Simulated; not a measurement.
## NiHg4: settings compared

Input:

```yaml
crystal:
  lattice:
    - [-3.04812, 3.04812, 3.04812]
    - [3.04812, -3.04812, 3.04812]
    - [3.04812, 3.04812, -3.04812]
  atoms:
    - { symbol: Ni, position: [0.0, 0.0, 0.0] }
    - { symbol: Hg, position: [0.5, 0.5, 0.5] }
    - { symbol: Hg, position: [0.5, 0.0, 0.0] }
    - { symbol: Hg, position: [0.0, 0.0, 0.5] }
    - { symbol: Hg, position: [0.0, 0.5, 0.0] }
  symmetry: { tolerance: 0.0003 }
kpoints:
  mp_grid: { grid: [4, 4, 4], shift: [0, 0, 0] }
magnetization:
  spin_polarized: false
scf:
  occupations: { method: fermi_dirac }
hamiltonian:
  pseudopotentials: { kind: paw }
  xc: pbe
basis:
  ecutwfc: 420
output:
  forces: true
  stress: true
  eigenvalues: true
```

Run with:

```bash
dft run input.yaml --threads 1 --pin off --max-ram 2560MiB --backend cpu --events-out ev --progress --plain --runs-dir out
```

Origin of the cell: a known structure type with other elements, at an estimated volume, so it need not be a known compound.

The smearing width isn't typed, so it takes its default of 0.1 eV.

Output of this run (shortened):

```
SCF iter   1: F=—  HF=-61093.443976 eV  Δρ=1.01e-2  dr2=1.26e-1  defer=8
SCF iter   2: F=—  HF=-61093.440570 eV  Δρ=9.28e-3  dr2=5.97e-2  defer=18
SCF iter   3: F=—  HF=-61093.436480 eV  Δρ=1.41e-3  dr2=1.22e-3  defer=18
SCF iter   4: F=—  HF=-61093.436702 eV  Δρ=1.22e-3  dr2=1.18e-3  defer=18
SCF iter   5: F=—  HF=-61093.436677 eV  Δρ=2.07e-4  dr2=4.28e-5  defer=18
SCF iter   6: F=—  HF=-61093.436659 eV  Δρ=5.32e-5  dr2=2.22e-6  defer=18
SCF iter   7: F=—  HF=-61093.436660 eV  Δρ=5.41e-5  dr2=2.72e-6  defer=18
SCF iter   8: F=-61093.436660 eV  HF=-61093.436660 eV  Δρ=4.09e-6  dr2=1.69e-8
SCF 1 converged in 8 iterations: F = -61093.436660 eV  dr2 = 1.69e-8
SCF converged after 8 iterations
Free energy (F): -61093.436660 eV
Harris-Foulkes:  -61093.436660 eV  (|F-HF|=1.23e-8)
Internal energy: -61093.348750 eV  (E = F + TS)
E sigma→0 (E₀):  -61093.392705 eV
Entropy (-TS):   -0.087910 eV (-17.582 meV/atom)
Fermi energy:    14.077515 eV
--- Per-component energies (eV) ---
  E_band       = -1993.165709
  E_kinetic    = 2701.230015
  E_local      = -15565.708672  (includes V_loc(G=0)·N_el)
  E_nonlocal   = 928.264949
  E_hartree    = 6702.186064
  E_xc         = -967.846928
  E_vxc        = -1160.341565  (∫ρ·V_xc dr)
  E_paw        = -41412.122678  (= ΣΔE_a)
  E_vpaw       = -2300.995534  (= ΣTr[D̂ρ^β])
  E_aug_tail   = 0.004093  (compensation charges beyond the density's cutoff)
  E_ewald      = -13479.355592
  E_smearing   = -0.087910  (= −TS)
  Σ components = -61093.436660   (vs F -61093.436660, Δ=0.00e0)
--- Forces (eV/Å), atoms counted from 1 ---
  atom   1  Ni    -0.000000     0.000000     0.000000
  atom   2  Hg     0.000000    -0.000000    -0.000000
  atom   3  Hg     0.000000    -0.000000     0.000000
  atom   4  Hg     0.000000     0.000000    -0.000000
  atom   5  Hg     0.000000    -0.000000     0.000000
  max |Σ_I F_I| component: 0.0 eV/Å
--- Stress (GPa, compression-positive) ---
        2.176766       0.000000       0.000000
       -0.000000       2.176766      -0.000000
        0.000000       0.000000       2.176766
  P = ⅓ Tr σ = 2.1768 GPa (21.768 kbar)
```

The same input was run again with these changes:

1. `scf.convergence.dr2_threshold` default → 1.0e-08; `hamiltonian.xc` pbe → lda
2. `scf.occupations.method` fermi_dirac → tetrahedron; `kpoints.mp_grid.grid` [4, 4, 4] → [3, 3, 3]
3. `magnetization` { spin_polarized: false } → { spin_polarized: true } (starts: ferro); typed moments: Ni1 3, Hg2 3, Hg3 3, Hg4 2, Hg5 3

```tsv
run	end	SCF iterations	P (GPa)	max force component (eV/Å)	moment (μB)	ΔE(σ→0) (meV/atom)
base	converged	8	2.18	0.000	–	0
1	converged	9	-5.61	0.000	–	–
2	converged	9	2.18	0.000	–	-1.64
3	converged	15	2.18	0.000	0.00	0.00
```

Energies are compared only where functional, datasets, charge and starting cell are the same.

Caveats of the base run: no spin polarisation, so a magnetic state may lie lower; no spin-orbit coupling, though heavy elements are present; the k mesh is coarse if the cell is a metal.

Run 2: forces and stress under tetrahedra may miss the slope of the energy.
Run 3: a starting moment was lost; no moments, though an odd count or open d shells may carry them; typed moments were cut to what the open shells hold.

The base run took 3.3 s on 1 thread of Intel(R) Xeon(R) Platinum 8375C CPU @ 2.90GHz (Ice Lake) (shared host), peak memory 0.44 GiB, from the program's own first density.
